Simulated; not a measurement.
Computed with an electronic-structure code, DFT PBE, scalar-relativistic, plane waves, PAW. Settings: cutoff 420 eV, Γ-centred meshes spaced at most about 0.3 Å⁻¹, and about 0.25 Å⁻¹ or finer for metals (2π included), Gaussian smearing. No spin polarisation.

Temperature and zero-point effects are left out.

Two relaxed structures of TaMo4:

A.

```xyz
5
Lattice="-2.9293 2.9293 2.9293 2.9293 -2.9293 2.9293 2.9293 2.9293 -2.9293" Properties=species:S:1:pos:R:3 pbc="T T T"
Ta    0.0000    0.0000    0.0000
Mo    1.4646    1.4646   -1.4646
Mo    1.4646   -1.4646    1.4646
Mo   -1.4646    1.4646    1.4646
Mo    1.4646    1.4646    1.4646
```

B.

```xyz
5
Lattice="4.6283 0.0000 0.0000 0.0000 4.6283 0.0000 0.0000 0.0000 4.6283" Properties=species:S:1:pos:R:3 pbc="T T T"
Ta    0.0000    0.0000    0.0000
Mo    1.4319    1.4319    1.4319
Mo    3.1964    3.1964    1.4319
Mo    1.4319    3.1964    3.1964
Mo    3.1964    1.4319    3.1964
```

Problem. Which form is favoured at zero pressure, and by what margin per atom?

Solution. B is lower, by 112 meV/atom. A has space group Im-3m (No. 229), 20.1 Å³/atom and no gap on its mesh; B has space group P-43m (No. 215), 19.8 Å³/atom and no gap. Counting all near atoms (those within 1.25 times the shortest distance at each site; a plus sign parts nearer from farther groups), A has Ta 8, Mo 2+6 and B has Ta 4, Mo 4. Even the lower one lies +1.51 eV/atom against the reference forms of the elements (uncorrected), so neither is stable at this level. In A, Ta is surrounded by 8 Mo at 2.54 Å; Mo is surrounded by 2 Ta at 2.54 Å and 6 Mo at 2.93 Å. In B, around Ta lie 4 Mo at 2.48 Å; around Mo lie 1 Ta at 2.48 Å, 3 Mo at 2.50 Å and 6 Mo at 3.36 Å. Both come from invented guesses. The lowest form computed isn't among them: it has Ta and Mo ordered on bcc sites, space group C2/m (No. 12), 16.2 Å³/atom and lies 1.58 eV/atom below the best shown.

These runs have no spin–orbit coupling, which can matter for Ta. Cells relaxed within their symmetry can be saddle points. Some types were kept out of the candidates beforehand, so the set may lack a known form.
